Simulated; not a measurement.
This is a single-point calculation with a PAW code on MgCdTe2, ordered on the zincblende lattice (R3m) with 4 atoms a cell; the level of theory is HSE06. The cell was relaxed beforehand with r2SCAN.

Input (YAML):
```yaml
crystal:
  lattice:
    - [2.304685389, 1.3306107297, 7.503171328]
    - [-2.304685389, 1.3306107297, 7.503171328]
    - [0.0, -2.6612214595, 7.503171328]
  atoms:
    - { symbol: Mg, position: [1.0008270693, 0.0008270693, 0.0008270693] }
    - { symbol: Cd, position: [0.4994689558, 0.4994689558, 0.4994689558] }
    - { symbol: Te, position: [0.3733188524, 0.3733188524, 0.3733188524] }
    - { symbol: Te, position: [0.8763851224, 0.8763851224, 0.8763851224] }
kpoints:
  mp_grid: { grid: [4, 4, 4] }
  band_path:
    path:
      - [0.0, 0.0, 0.0]
      - [-0.5, -0.5, -0.5]
      - [-0.5, -0.187632931, -0.812367069]
      - [-0.187632931, 0.187632931, -0.5]
      - [0.0, 0.0, -0.5]
      - [0.0, 0.3438164655, -0.3438164655]
      - [-0.3438164655, 0.0, -0.6561835345]
      - [-0.5, 0.0, -0.5]
    npoints: 1
hamiltonian:
  xc: hse06
scf:
  occupations: { method: fixed }
  n_extra_bands: 5
output:
  forces: true
  stress: true
  eigenvalues: true
```

Run as `dft run input.yaml --threads 2 --pin off --max-ram 2211MiB --backend cpu --events-out ev --progress --plain --runs-dir out`. Wall time 3.4 min on 2 threads of Arm Neoverse V1 (shared host), load about 0.2 per core; peak host memory 1.5 GiB.

Problem. What will the output look like, and what does it show?

Solution. The output, standing remarks left out:
```
scf.n_extra_bands = 5 over 31 filled bands (N_el = 62.0): the run solves 36 bands
Pseudopotential: Mg, paw, valence charge 10, recommended cutoff 420 eV (normal)
Pseudopotential: Cd, paw, valence charge 20, recommended cutoff 420 eV (normal)
Pseudopotential: Te, paw, valence charge 16, recommended cutoff 420 eV (normal)
Functional definition: HSE06
Crystal: 4 atoms, lattice volume = 138.057 Å³
Basis set: ecut = 420 eV, 2713 PW (Γ), FFT grids on a1−a3, a2−a3, a3
Symmetry: 6 space group operations
Space group: R3m (ITA 160)
k-points: 13 of 64 (time reversal used)
[warm-up without exact exchange]
SCF iter   1: HF=-24140.802886 eV  Δρ=1.16e-3  dr2=4.15e-3
SCF iter   2: HF=-24140.802568 eV  Δρ=3.55e-4  dr2=4.20e-4
SCF iter   3: HF=-24140.802564 eV  Δρ=1.65e-4  dr2=1.17e-4
SCF 1 stopped early in 3 iterations: F = -24140.802527 eV  dr2 = 1.17e-4
[exact exchange on]
Exchange kernel: α = 0.2500, screened, ω = 0.2079 Å⁻¹, Wigner–Seitz truncation, v(0) = 1043.5111 eV·Å³, q-mesh 4×4×4
SCF iter   1: HF=-24154.078381 eV  Δρ=4.49e-3  dr2=2.01e-2
preconditioner: auto → none  [insulator: Δε(μ)=2.115 eV  ℏωp=16.1 eV]
SCF iter   2: HF=-24154.072312 eV  Δρ=1.61e-3  dr2=2.71e-3
SCF iter   3: HF=-24154.083171 eV  Δρ=1.12e-3  dr2=1.15e-3
SCF iter   4: HF=-24154.082947 eV  Δρ=2.58e-4  dr2=7.08e-5
SCF iter   5: HF=-24154.083149 eV  Δρ=1.21e-4  dr2=3.70e-5
SCF iter   6: HF=-24154.083145 eV  Δρ=4.91e-5  dr2=2.00e-5
SCF iter   7: HF=-24154.083140 eV  Δρ=1.38e-5  dr2=1.87e-6
SCF 2 stopped early in 7 iterations: F = -24154.083139 eV  dr2 = 1.87e-6
hybrid outer 1: dexx = +1.284e-2 eV, tail = 1.41e-4 eV
SCF iter   1: HF=-24154.083253 eV  Δρ=4.09e-5  dr2=2.27e-6
SCF iter   2: HF=-24154.083253 eV  Δρ=1.81e-5  dr2=3.25e-7
SCF iter   3: HF=-24154.083253 eV  Δρ=5.69e-6  dr2=6.88e-8
SCF iter   4: HF=-24154.083253 eV  Δρ=3.47e-6  dr2=3.62e-8
SCF iter   5: HF=-24154.083253 eV  Δρ=3.86e-7  dr2=7.47e-10
SCF 3 converged in 5 iterations: F = -24154.083253 eV  dr2 = 7.47e-10
hybrid outer 2: dexx = +6.473e-7 eV, tail = 4.33e-8 eV, Δε = 2.50e-3 eV, ΔF = 1.81e-3 eV/Å
Free energy (F): -24154.083253 eV
Fermi energy:    5.243444 eV
--- Forces (eV/Å), atoms counted from 1 ---
  atom   1  Mg      0.00000      0.00000    -0.01639
  atom   2  Cd      0.00000      0.00000    -0.00117
  atom   3  Te      0.00000      0.00000      0.00014
  atom   4  Te      0.00000      0.00000      0.01738
--- Stress (GPa, compression-positive) ---
        0.160823       0.000000       0.000000
        0.000000       0.160823       0.000000
        0.000000       0.000000      -0.038454
  P = ⅓ Tr σ = 0.0944 GPa (0.944 kbar)
--- Band table (eV; the first three rows and the last of 13) ---
  k-point 0: bands = […, 1.1422, 4.4141, 4.4141, 5.1624, 5.2434, 5.2434, 7.4124, 8.6475, 11.0628, 11.0628, …]
  k-point 1: bands = […, 1.4800, 2.9972, 3.1316, 4.1085, 4.6375, 4.6420, 9.0686, 9.6188, 10.3932, 11.4059, …]
  k-point 2: bands = […, 1.2728, 1.8178, 3.2247, 3.4314, 3.8833, 4.1199, 9.2365, 9.3563, 10.7699, 11.0977, …]
  k-point 12: bands = […, 2.4128, 3.0806, 4.5192, 4.5192, 5.0823, 5.0823, 8.3517, 9.0366, 11.4448, 11.4719, …]
```
The trailing digits, and the zero of the energies, depend on the potentials and thresholds.

The rows of the band table are 0: (0, 0, 0) = Γ, 1: (0, 0, 1/4), 2: (0, 0, -1/2) = L, 12: (-1/2, -1/2, -1/2) = T.

bands.tsv, columns around the gap (it counts bands from 0):
```tsv
# k_distance	band_26	band_27	band_28	band_29	band_30	band_31	band_32	band_33	band_34
# fermi_ev = 5.243444
# [0, 0, 0] at k_distance = 0.000000
# [-0.5, -0.5, -0.5] at k_distance = 0.418702
# [-0.5, -0.187632931, -0.812367069] at k_distance = 1.270298
# [-0.187632931, 0.187632931, -0.5] at k_distance = 1.566470
# [0, 0, -0.5] at k_distance = 2.078007
# [0, 0.3438164655, -0.3438164655] at k_distance = 2.567640
# [-0.3438164655, 0, -0.6561835345] at k_distance = 2.851130
# [-0.5, 0, -0.5] at k_distance = 3.276928
# levels_relative_to = fermi_ev
0.000	-0.829	-0.829	-0.081	0.000	0.000	2.169	3.404	5.819	5.819
0.419	-2.163	-0.724	-0.724	-0.161	-0.161	3.108	3.793	6.201	6.228
1.270	-3.425	-2.372	-2.231	-1.300	-1.227	3.945	4.523	5.905	6.204
1.566	-3.425	-2.372	-2.231	-1.300	-1.227	3.945	4.523	5.905	6.204
2.078	-3.426	-2.019	-1.812	-1.360	-1.124	3.993	4.113	5.526	5.854
2.568	-3.395	-2.511	-2.159	-1.358	-1.216	3.929	4.952	5.469	6.227
2.851	-3.395	-2.511	-2.159	-1.358	-1.216	3.929	4.952	5.469	6.227
3.277	-3.744	-1.694	-1.658	-0.691	-0.688	3.022	3.393	3.987	6.117
```
In order the rows are Γ, T, H₂, H₀, L, S₀, S₂, F.

With HSE06 the gap is 2.17 eV and direct, at Γ. The mean stress, +0.1 GPa, is small, and the program warns that its thresholds are loose for a hybrid's stress.

The calculation is spin-unpolarised, and the structure need not be a phase that has been made.

Spin-orbit coupling is left out, which matters wherever the heavy atoms make up the band edges.
